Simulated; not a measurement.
Computed with an electronic-structure code, DFT PBE, scalar-relativistic, plane waves, PAW. Settings: cutoff 420 eV, Γ-centred meshes spaced at most about 0.3 Å⁻¹, and about 0.25 Å⁻¹ or finer for metals (2π included), Gaussian smearing. Spin is collinear in cells that carry moments; the others ran without spin or lost their moments.

Each guess is relaxed in cell and atoms at zero pressure, on a coarse mesh first where it starts far from rest and then on a converged one. The steps can't lower the symmetry of the start, but it can rise. Energies are static (0 K, no zero-point motion).

Two unrelaxed guesses for Zr2SeS2:

A.

```cif
data_structure
_symmetry_space_group_name_H-M 'P6/mmm'
_symmetry_Int_Tables_number 191
_cell_length_a 4.9702
_cell_length_b 4.9702
_cell_length_c 3.4609
_cell_angle_alpha 90.000
_cell_angle_beta 90.000
_cell_angle_gamma 120.000
_cell_volume 74.04
loop_
_atom_site_label
_atom_site_type_symbol
_atom_site_symmetry_multiplicity
_atom_site_Wyckoff_symbol
_atom_site_fract_x
_atom_site_fract_y
_atom_site_fract_z
_atom_site_occupancy
Zr1 Zr 2 d 0.33333 0.66667 0.50000 1
Se1 Se 1 a 0.00000 0.00000 0.00000 1
S1 S 2 c 0.33333 0.66667 0.00000 1
```

B.

```cif
data_structure
_symmetry_space_group_name_H-M 'I4/mmm'
_symmetry_Int_Tables_number 139
_cell_length_a 4.0320
_cell_length_b 4.0320
_cell_length_c 12.7039
_cell_angle_alpha 90.000
_cell_angle_beta 90.000
_cell_angle_gamma 90.000
_cell_volume 206.53
loop_
_atom_site_label
_atom_site_type_symbol
_atom_site_symmetry_multiplicity
_atom_site_Wyckoff_symbol
_atom_site_fract_x
_atom_site_fract_y
_atom_site_fract_z
_atom_site_occupancy
Zr1 Zr 4 d 0.50000 0.00000 0.25000 1
Se1 Se 2 a 0.00000 0.00000 0.00000 1
S1 S 4 e 0.00000 0.00000 0.36000 1
```

Question: Which guess leads to the lower structure, and by how much?

Answer: B ends lower, by 1.47 eV/atom. A: P6/mmm at 14.8 Å³/atom → P6/mmm at 26.9 Å³/atom; B: I4/mmm at 20.7 Å³/atom → I4/mmm at 21.2 Å³/atom. Counting S or Se atoms around Zr (for each partner element, those within 1.25 times its shortest distance or 1.15 times the sum of covalent radii, where it is the nearest in units of that sum or under 1.3; a plus sign parts groups by distance over the sum of covalent radii), the end of A has Zr 2 and the end of B has Zr 4+4. End of A. Conventional cell: a = 5.682 Å, c = 4.818 Å. Zr is surrounded by 2 S at 2.41 Å; S is surrounded by 2 Zr at 2.41 Å, 3 S at 3.28 Å and 3 Se at 3.28 Å; around Se lie 6 S at 3.28 Å (long against covalent radii, as for large ions). End of B. Conventional cell: a = 4.673 Å, c = 9.695 Å. Zr is surrounded by 4 S at 2.53 Å, 4 Zr at 3.30 Å and 4 Se at 3.37 Å; around Se lie 8 Zr at 3.37 Å, 2 S at 3.39 Å and 8 S at 3.61 Å; S has 4 Zr at 2.53 Å, 1 S at 2.91 Å, 1 Se at 3.39 Å and 4 Se at 3.61 Å.

Ends held by symmetry can be saddle points. Neither end is the lowest form computed: that has space group P-6m2 (No. 187) and lies 199 meV/atom below the better end. The magnetic state reached may not be the lowest. Some candidate types were left out of the draw beforehand, so a known form may be missing.
